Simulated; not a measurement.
Level of theory: DFT PBE, scalar-relativistic, plane waves, PAW. All cells share a 420 eV cutoff and Γ-centred k meshes spaced at most about 0.3 Å⁻¹ (about 0.25 or finer for metals, 2π included). No spin polarisation.

All energies are static (0 K, no zero-point motion).

Compare these two cells of Si3N2, each relaxed at this level.

A.

```
CELL_PARAMETERS angstrom
2.88613 0.00000 0.00000
-1.44307 2.49946 0.00000
0.00000 0.00000 19.77567
ATOMIC_POSITIONS crystal
Si 0.00000 0.00000 0.93929
Si 0.00000 0.00000 0.06071
Si 0.33333 0.66667 0.67381
Si 0.66667 0.33333 0.32619
Si 0.33333 0.66667 0.55096
Si 0.66667 0.33333 0.44904
N 0.66667 0.33333 0.91078
N 0.33333 0.66667 0.08922
N 0.00000 0.00000 0.70254
N 0.00000 0.00000 0.29746
```

B.

```
CELL_PARAMETERS angstrom
1.42976 0.82547 9.54162
-1.42976 0.82547 9.54162
0.00000 -1.65095 9.54162
ATOMIC_POSITIONS crystal
Si 0.50000 0.50000 0.50000
Si 0.91016 0.91016 0.91016
Si 0.08984 0.08984 0.08984
N 0.26455 0.26455 0.26455
N 0.73545 0.73545 0.73545
```

Question: Which would you expect to be lower, and how large is the difference?

Answer: A is lower, by 126 meV/atom. A has space group P-3m1 (No. 164), 14.3 Å³/atom and no gap on its mesh; B has space group R-3m (No. 166), 13.5 Å³/atom and no gap. Counting N atoms around Si (those within 1.25 times the shortest such distance or 1.15 times the sum of covalent radii, 1.27 where that leaves under three; the shortest distance is added where it exceeds 1.18 times the sum of covalent radii; a slash parts the counts of unlike sites), A has Si 3/3 from 3.4 Å and B has Si 3/6 from 3.3 Å. A holds Si–Si pairs (shortest 2.40 Å); in B the shortest Si–Si distance is 2.75 Å, near bonding range too. In A, Si on its first site has 3 N at 1.76 Å and 1 Si at 2.40 Å; around Si on its second site lie 3 N at 1.76 Å and 1 Si at 2.43 Å; N on its first site has 3 Si at 1.76 Å; 2 more sites not described. In B, Si on a site of symmetry -3m is surrounded by 12 Si at 2.75–2.86 Å; around Si on a site of symmetry 3m lie 3 N at 1.76 Å and 9 Si at 2.75–2.86 Å; N has 3 Si at 1.76 Å. Both come from invented guesses. The lowest form computed isn't among them: it has space group Cmc2_1 (No. 36), 14.0 Å³/atom and lies 163 meV/atom below the best shown.

Weakly bound directions are ill-defined at this level, which has no dispersion term (P-3m1, R-3m), and this can change margins and order among such cells. Cells relaxed within their symmetry can be saddle points. Some structure types and database cells were kept out of the candidates from the start, so a known form may be missing.
